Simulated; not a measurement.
Input

```yaml
crystal:
  lattice:
    - [12.0, 0.0, 0.0]
    - [0.0, 12.3, 0.0]
    - [0.0, 0.0, 12.6]
  atoms:
    - { symbol: Br, position: [0.5, 0.5, 0.4093519933] }
    - { symbol: Br, position: [0.5, 0.5, 0.5906480067] }
hamiltonian:
  xc: pbesol
  pseudopotentials:
    kind: paw
    paw:
      Br: "pseudopotentials/Br.paw"
basis:
  ecutwfc: 420
  fft_grid_basis: typed
kpoints:
  mp_grid: { grid: [1, 1, 1], shift: [0, 0, 0] }
magnetization:
  spin_polarized: false
scf:
  occupations: { method: fermi_dirac, width: 0.01 }
```

Terminal output

```
Warning: the record states the generating functional pbe (its physics header spells it `PBE`), which answers neither for hamiltonian.xc's functional nor for the pbesol family's — results may be inconsistent (PPs are generated against a specific XC)
Engine: dft, aarch64-unknown-linux-gnu
Pseudopotentials: kind: paw
Pseudopotential: Br, paw, valence charge 7, recommended cutoff 420 eV (normal) 
Functional definition: PBEsol
  exchange = pbesol_x
  correlation = pbesol_c
Crystal: 2 atoms, lattice volume = 1859.760 Å³
Basis set: ecut = 420 eV, 36331 PW (Γ)
Bands: 11, of which v1, the nominal top of the filled ones, is band 7 counted from 1 (6 counted from 0)
Symmetry: 8 space group operations
Space group: Pmmm (ITA 47), of the structure as read, at distance tolerance 1.2e-4 Å
k-points: 1
Non-local potential: Br, projectors of the file, l = 0: 2, l = 1: 2, l = 2: 2
PAW form: soft (Blöchl's): semilocal exchange-correlation on the pseudo side does not see the compensation charge
PAW frozen core: Br, regenerated for the run's functional, and the local potential with it (the file was generated under x = pbe(κ = 0.804, μ = 0.2195149727645171), c = pbe(β = 0.06672455060314922))
PAW one-centre angular grid: Br, 110 points (default); XC on 64 Gauss nodes
Initial density: superposition of atomic densities (neutral atoms: chi_scale 0, normalization atom), corrected by the library's trained network
Initial wavefunctions: pseudopotential atomic-orbital guess
Functional: x = pbesol(κ = 0.804, μ = 0.12345679012345678), c = pbesol(β = 0.046)
SCF iter   1: F=—  HF=-5472.496876 eV  |F-HF|=—  |Δ(HF+E_count)|=         —  Δρ=2.93e-4  dr2=1.60e-3  ethr=1.77e-3  ⟨swp⟩=9.0  Hψ=93  notcnv=0
SCF iter   2: F=—  HF=-5472.498183 eV  |F-HF|=—  |Δ(HF+E_count)|=   1.31e-3  Δρ=1.38e-4  dr2=1.50e-4  ethr=1.14e-5  ⟨swp⟩=5.0  Hψ=39  notcnv=0
SCF iter   3: F=—  HF=-5472.498528 eV  |F-HF|=—  |Δ(HF+E_count)|=   3.45e-4  Δρ=6.82e-5  dr2=2.92e-5  ethr=1.07e-6  ⟨swp⟩=4.0  Hψ=25  notcnv=0
SCF iter   4: F=—  HF=-5472.498775 eV  |F-HF|=—  |Δ(HF+E_count)|=   2.47e-4  Δρ=2.14e-5  dr2=3.78e-6  ethr=2.09e-7  ⟨swp⟩=5.0  Hψ=27  notcnv=0
SCF iter   5: F=—  HF=-5472.498801 eV  |F-HF|=—  |Δ(HF+E_count)|=   2.59e-5  Δρ=4.53e-6  dr2=1.92e-7  ethr=2.70e-8  ⟨swp⟩=5.0  Hψ=26  notcnv=0
SCF iter   6: F=-5472.498802 eV  HF=-5472.498802 eV  |F-HF|=2.92e-8  |Δ(HF+E_count)|=   1.42e-6  Δρ=1.62e-6  dr2=3.90e-8  ethr=7.14e-10  ⟨swp⟩=3.0  Hψ=27  notcnv=0
SCF 1 converged in 6 iterations: F = -5472.498802 eV  dr2 = 3.90e-8
SCF converged after 6 iterations
Free energy (F): -5472.498802 eV
Harris-Foulkes:  -5472.498802 eV  (|F-HF|=2.92e-8)
Internal energy: -5472.498802 eV  (E = F + TS)
E sigma→0 (E₀):  -5472.498802 eV
Fermi energy:    -5.375380 eV
--- Per-component energies (eV) ---
  E_band       = -163.066912
  E_kinetic    = 264.078313
  E_local      = -1537.301487  (includes V_loc(G=0)·N_el)
  E_nonlocal   = 140.945137
  E_hartree    = 598.294633
  E_xc         = -519.906343
  E_vxc        = -203.545593  (∫ρ·V_xc dr)
  E_paw        = -4406.183352  (= ΣΔE_a)
  E_vpaw       = -23.830557  (= ΣTr[D̂ρ^β])
  E_aug_tail   = -0.000000  (compensation charges beyond the density's cutoff)
  E_ewald      = -12.610244
  E_core_change = 0.184541  (= ΣΔE_core)
  E_smearing   = -0.000000  (= −TS)
  E_closure    = -0.000000  (closes the sum)
  Σ components = -5472.498802   (vs F -5472.498802, Δ=0.00e0)
```

Timing: the run behind this (2 atoms in its input) took 1.3 s (wall time) on 2 threads of Arm Neoverse V2. The host was shared with other jobs. The program was a development build.
